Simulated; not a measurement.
Level of theory: DFT PBE, scalar-relativistic, plane waves, PAW. All cells share a 420 eV cutoff and Γ-centred k meshes spaced at most about 0.3 Å⁻¹ (about 0.25 or finer for metals, 2π included). No spin polarisation in the final relaxations.

Each of these unrelaxed guesses is relaxed in cell and atoms within its symmetry. A guess keeps its type if space group and coordination stay and the shape of the cell changes little (axis ratios within about 15 %, angles within 6°); the volume may change.

1. Hf2ZrSe6

```
CELL_PARAMETERS angstrom
6.42536 0.00000 0.00000
-3.21268 5.56452 0.00000
0.00000 0.00000 6.31343
ATOMIC_POSITIONS crystal
Zr 0.00000 0.00000 0.00000
Hf 0.66667 0.33333 0.00000
Hf 0.33333 0.66667 0.00000
Se 0.33333 0.33333 0.75845
Se 0.00000 0.66667 0.75845
Se 0.66667 0.00000 0.75845
Se 0.00000 0.33333 0.24155
Se 0.66667 0.66667 0.24155
Se 0.33333 0.00000 0.24155
```

2. Al2Rh

```
CELL_PARAMETERS angstrom
2.06533 -2.34551 0.00000
2.06533 2.34551 0.00000
0.00000 0.00000 4.52535
ATOMIC_POSITIONS crystal
Al 0.00000 0.50000 0.00000
Al 0.50000 0.00000 0.00000
Rh 0.50000 0.50000 0.50000
```

3. B5Pt

```
CELL_PARAMETERS angstrom
0.00000 3.09790 3.09790
3.09790 0.00000 3.09790
3.09790 3.09790 0.00000
ATOMIC_POSITIONS crystal
B 0.08254 0.08254 0.08254
B 0.08254 0.08254 0.75238
B 0.08254 0.75238 0.08254
B 0.75238 0.08254 0.08254
B 0.50000 0.50000 0.50000
Pt 0.25000 0.25000 0.25000
```

4. SnC2

```
CELL_PARAMETERS angstrom
-3.39304 3.39304 2.94198
3.39304 -3.39304 2.94198
3.39304 3.39304 -2.94198
ATOMIC_POSITIONS crystal
Sn 0.25000 0.25000 0.00000
Sn 0.75000 0.75000 0.00000
C 0.67040 0.17040 0.84080
C 0.17040 0.32960 0.50000
C 0.32960 0.82960 0.15920
C 0.82960 0.67040 0.50000
```

5. Al2B3P5

```
CELL_PARAMETERS angstrom
-1.76137 1.76137 12.45477
1.76137 -1.76137 12.45477
1.76137 1.76137 -12.45477
ATOMIC_POSITIONS crystal
Al 0.90000 0.90000 0.00000
Al 0.10000 0.10000 0.00000
B 0.50000 0.50000 0.00000
B 0.70000 0.70000 0.00000
B 0.30000 0.30000 0.00000
P 0.45000 0.95000 0.50000
P 0.05000 0.55000 0.50000
P 0.65000 0.15000 0.50000
P 0.25000 0.75000 0.50000
P 0.85000 0.35000 0.50000
```

**Question.** Which keep their type?

**Answer.** Guesses 1, 3 and 5 keep their type.

| guess | kept | start group | end group | V start (Å³/atom) | V end | b/a and c/a, end over start | nearest neighbours start | nearest neighbours end |
| --- | --- | --- | --- | --- | --- | --- | --- | --- |
| 1 | yes | P-31m | P-31m | 25.1 | 28.9 | 1.00, 1.09 | Hf 6, Se 3, Zr 6 | Hf 6, Se 3, Zr 6 |
| 2 | no | Cmmm | P4/mmm | 14.6 | 17.0 | - | Al 4, Rh 12 | Al 6, Rh 10 |
| 3 | yes | F-43m | F-43m | 9.9 | 14.1 | 1.00, 1.00 | B 3/16, Pt 4 | B 3/16, Pt 4 |
| 4 | no | I4/mcm | I4/mcm | 22.6 | 13.6 | 1.00, 1.42 | C 7, Sn 10 | C 1, Sn 8 |
| 5 | yes | I-4m2 | I-4m2 | 15.5 | 15.1 | 1.00, 1.05 | Al 4, B 4, P 4 | Al 4, B 4, P 4 |

Neighbours count within 15 % of an atom's shortest distance; end groups are read at 0.02 Å (0.05 Å in metals).

No dispersion correction is applied, so the spacing and binding between layers, chains or molecules are poorly described (Hf2ZrSe6 P-31m). These runs have no spin–orbit coupling, which can matter for Hf and Pt. A magnetic state wasn't ruled out in cells without spin, among them B5Pt F-43m. Cells relaxed within their symmetry can be saddle points.

In counts of neighbours, a slash parts the counts of unlike sites.

Cost: 5 of the runs behind this (PBE cell relaxation; inputs of 3 to 10 atoms) needed 27 s to 2 min of wall time each (median 92 s), on 1 to 4 threads of Arm Neoverse V1 or Arm Neoverse V2. Launch command of the longest: `dft run input.yaml --threads 1 --pin off --max-ram 2560MiB --backend cpu --events-out ev --progress --plain --runs-dir out`. The hosts were shared with other jobs. The program was a development build.
